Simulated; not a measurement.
**Two states of VO$_{2}$**

```xyz
6
Lattice="4.4941 0.0000 0.0000 0.0000 4.4941 0.0000 0.0000 0.0000 2.9542" Properties=species:S:1:pos:R:3 pbc="T T T"
V     0.0000    0.0000    0.0000
V     2.2470    2.2470    1.4771
O     1.3662    1.3662    0.0000
O     3.1279    3.1279    0.0000
O     3.6132    0.8808    1.4771
O     0.8808    3.6132    1.4771
```

Method: r2SCAN, with U_eff = 2.32 eV on V d (all-electron-ortho-atomic projectors); PAW, plane waves to 500 eV, 5×5×8 Γ-centred mesh, gaussian occupations (width 0.0856 eV), atoms fixed.

State A: V1 up, V2 up (collinear spin). State B: V1 up, V2 down (collinear spin).

Task: Which state is lower, and how do they differ?

Result: State A is lower by 8.2 meV an atom at zero smearing.

```
state  free energy (meV/atom)  largest moment in a small sphere (μB)  net moment (μB/cell)  gap on mesh (eV)  pressure (GPa)  largest force (eV/Å)
    A                     0.0                                   0.89                  2.00              1.06            -0.4                  0.59
    B                     8.2                                   0.83                  0.00              1.39            -0.4                  0.60
```

Origin: a known structure type with other elements, at an estimated volume, so it need not be a known compound. Caveats: an odd or shifted mesh can miss the band edges, so this level's true gap may be smaller.

Run times: of two timed runs behind this (inputs of 6 atoms), the shorter needed 55 s of wall time and the longer 59 s, on one thread (processor not recorded). The program was a development build.
